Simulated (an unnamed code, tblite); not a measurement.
# CaMg3S4 with GFN2-xTB from a Python script

These are simulated results from tblite 0.8.0, not measurements. The cell was built from a prototype and was relaxed with r2SCAN in plane waves (unnamed code). It may be hypothetical. All runs are without spin polarisation.

It is tetragonal, I4/mmm (No. 139); conventional cell a = 5.375 Å, c = 10.583 Å, 19.11 Å³ an atom. Mg is surrounded by 6 S at 2.65–2.69 Å; S is surrounded by 4 Mg at 2.65–2.69 Å and 2 Ca at 2.69 Å; Mg is surrounded by 6 S at 2.53–2.69 Å; S is surrounded by 5 Mg at 2.53–2.69 Å and 1 Ca at 2.77 Å; Ca is surrounded by 6 S at 2.69–2.77 Å.

tblite solves periodic systems at the zone centre alone, so the script builds a cluster of 2×2×1 conventional cells (64 atoms), which folds in a coarse mesh of k points.

The script, run.py:

```python
import json
from ase import Atoms
from ase.build import make_supercell
from ase.units import Bohr, GPa, Hartree
from tblite.interface import Calculator

atoms = Atoms(['Mg', 'S', 'Mg', 'S', 'Mg', 'S', 'Ca', 'S'],
              cell=[[-2.687623, 2.687623, 5.291319], [2.687623, -2.687623, 5.291319], [2.687623, 2.687623, -5.291319]],
              scaled_positions=[[0.75, 0.25, 0.5], [0.5, 0.0, 0.5], [0.0, 0.0, 0.0], [0.761333, 0.761333, 0.0], [0.25, 0.75, 0.5], [0.0, 0.5, 0.5], [0.5, 0.5, -0.0], [0.238667, 0.238667, 0.0]],
              pbc=True)
cluster = make_supercell(atoms, [[0, 2, 2], [2, 0, 2], [1, 1, 0]])
calc = Calculator('GFN2-xTB', cluster.numbers, cluster.positions / Bohr, lattice=cluster.cell[:] / Bohr, periodic=cluster.pbc)
calc.set('temperature', 0.02 / Hartree)
calc.set('max-iter', 150)
res = calc.singlepoint()
levels = res.get('orbital-energies') * Hartree
nv = round(res.get('orbital-occupations').sum() / 2)
cells = len(cluster) // len(atoms)
out = {'energy_per_cell': res.get('energy') * Hartree / cells, 'homo': levels[nv - 1], 'lumo': levels[nv],
       'stress': (-res.get('virial') * Hartree / cluster.get_volume() / GPa).tolist(), 'charges': res.get('charges')[:len(atoms)].tolist(), 'electrons': 2 * nv / cells}
json.dump(out, open('results.json', 'w'))
for key, value in out.items():
    print(key, value)
```

Command: `python run.py`.

Output:

```
------------------------------------------------------------
  cycle        total energy    energy error   density error
------------------------------------------------------------
      1     -111.3933125551  -1.1162811E+02   5.0782622E-01
      2     -122.1772291741  -1.0783917E+01   2.4970070E-01
      3     -118.3863115630   3.7909176E+00   2.6035609E-01
      4     -116.3662885749   2.0200230E+00   2.9948621E-01
      5     -124.0031176654  -7.6368291E+00   9.7297297E-02
      6     -124.2615579592  -2.5844029E-01   8.0529466E-02
      7     -121.3294569519   2.9321010E+00   1.8721027E-01
      8     -124.2500549527  -2.9205980E+00   6.8771307E-02
      9     -124.5187107457  -2.6865579E-01   4.3159280E-02
     10     -124.4882181398   3.0492606E-02   4.9322288E-02
     11     -124.1828648783   3.0535326E-01   7.1354652E-02
     12     -124.5797715773  -3.9690670E-01   1.5312867E-02
     13     -124.5061919853   7.3579592E-02   4.4267198E-02
     14     -124.4952304272   1.0961558E-02   4.5452800E-02
     15     -124.5069704264  -1.1739999E-02   4.3245847E-02
     16     -124.5344049446  -2.7434518E-02   3.7261596E-02
     17     -124.5440232750  -9.6183305E-03   3.4394064E-02
     18     -124.5454395703  -1.4162952E-03   3.3637928E-02
     19     -124.5456506826  -2.1111235E-04   3.3003154E-02
     20     -124.5508363230  -5.1856403E-03   3.0512694E-02
     21     -124.5572635305  -6.4272076E-03   2.8097603E-02
     22     -124.5600717309  -2.8082004E-03   2.7066297E-02
     23     -124.5792522545  -1.9180524E-02   1.8563192E-02
     24     -124.5826333202  -3.3810657E-03   1.7259844E-02
     25     -124.5758726584   6.7606618E-03   2.0810260E-02
     26     -124.5963985233  -2.0525865E-02   8.5637232E-03
     27     -124.5968742512  -4.7572791E-04   7.5675765E-03
     28     -124.5996925423  -2.8182910E-03   1.7945863E-03
     29     -124.5995325072   1.6003509E-04   2.5446524E-03
     30     -124.5997756230  -2.4311578E-04   1.3431602E-03
     31     -124.5997696627   5.9602392E-06   1.5954584E-03
     32     -124.5998281214  -5.8458722E-05   1.1737995E-03
     33     -124.5998890052  -6.0883758E-05   4.3768645E-04
     34     -124.5998896444  -6.3923642E-07   4.2001608E-04
     35     -124.5998876596   1.9848363E-06   4.5934531E-04
     36     -124.5998800579   7.6017210E-06   5.8787775E-04
     37     -124.5998942272  -1.4169305E-05   2.8749078E-04
     38     -124.5998947781  -5.5095876E-07   2.6963956E-04
     39     -124.5998963518  -1.5736836E-06   2.0878385E-04
     40     -124.5998959622   3.8963117E-07   2.1333046E-04
     41     -124.5998954175   5.4473546E-07   2.3183835E-04
     42     -124.5998952743   1.4315889E-07   2.3125591E-04
     43     -124.5998972691  -1.9947517E-06   1.3328568E-04
     44     -124.5998985532  -1.2841279E-06   4.7229582E-05
     45     -124.5998985675  -1.4335782E-08   5.1622812E-05
     46     -124.5998985857  -1.8206592E-08   4.7078002E-05
     47     -124.5998978716   7.1416673E-07   1.2863172E-04
     48     -124.5998986232  -7.5169157E-07   3.2250151E-05
     49     -124.5998986185   4.7431570E-09   3.4632900E-05
     50     -124.5998986708  -5.2245213E-08   9.9953159E-06
------------------------------------------------------------

energy_per_cell -423.81699266585457
homo -11.843164780410799
lumo -11.81069386265597
stress [[-0.7517602210914087, 8.54593622099769e-07, -6.055968133936441e-07], [8.545936221334233e-07, -0.7517602210906422, -6.05596758168526e-07], [-6.055968133791631e-07, -6.055967582298553e-07, 0.785284976461147]]
charges [0.5467125726164536, -0.6021729961513682, 0.5405139496577676, -0.5661731865706089, 0.5467125720921807, -0.6021729961244128, 0.7027703307427562, -0.5661746014616659]
electrons 32.0
```

The cycle table is in hartree for the whole cluster, and the lines after it are in eV (the energy for one cell). The printed stress is in GPa and positive in compression, and the pressure is its mean diagonal.

GFN2-xTB gives a gap of 0.03 eV. On the same cell, plane-wave PBE (unnamed code, 6×6×6 k points and the special points) gives a gap of 2.44 eV and r2SCAN a gap of 3.11 eV; on shared hosts these took about 21 and 47 core-seconds on the 8-atom cell. Semilocal gaps usually lie below measured ones. This method closes a gap that PBE finds, a failure in kind.

The same script was run on cells scaled at fixed shape and fractional coordinates:

```json
{"volume (Å³/atom)": "16.82", "energy (meV/atom)": "69.7", "pressure (GPa, positive in compression)": "5.62", "gap (eV)": "0.73"}
{"volume (Å³/atom)": "17.96", "energy (meV/atom)": "5.2", "pressure (GPa, positive in compression)": "1.83", "gap (eV)": "0.22"}
{"volume (Å³/atom)": "19.11", "energy (meV/atom)": "0.0", "pressure (GPa, positive in compression)": "-0.24", "gap (eV)": "0.03"}
{"volume (Å³/atom)": "20.26", "energy (meV/atom)": "7.9", "pressure (GPa, positive in compression)": "-2.01", "gap (eV)": "0.00"}
{"volume (Å³/atom)": "21.40", "energy (meV/atom)": "11.4", "pressure (GPa, positive in compression)": "-3.94", "gap (eV)": "0.00"}
```

The pressure crosses zero near 19.0 Å³/atom, but the curve is too rough for a fit. Between some volumes the energy jumps against the pressure, likely to another self-consistent state.

xTB was fitted mostly to molecules, and a small cluster samples few k points, so gaps, pressures and kinks along a curve can be far from a solid's.
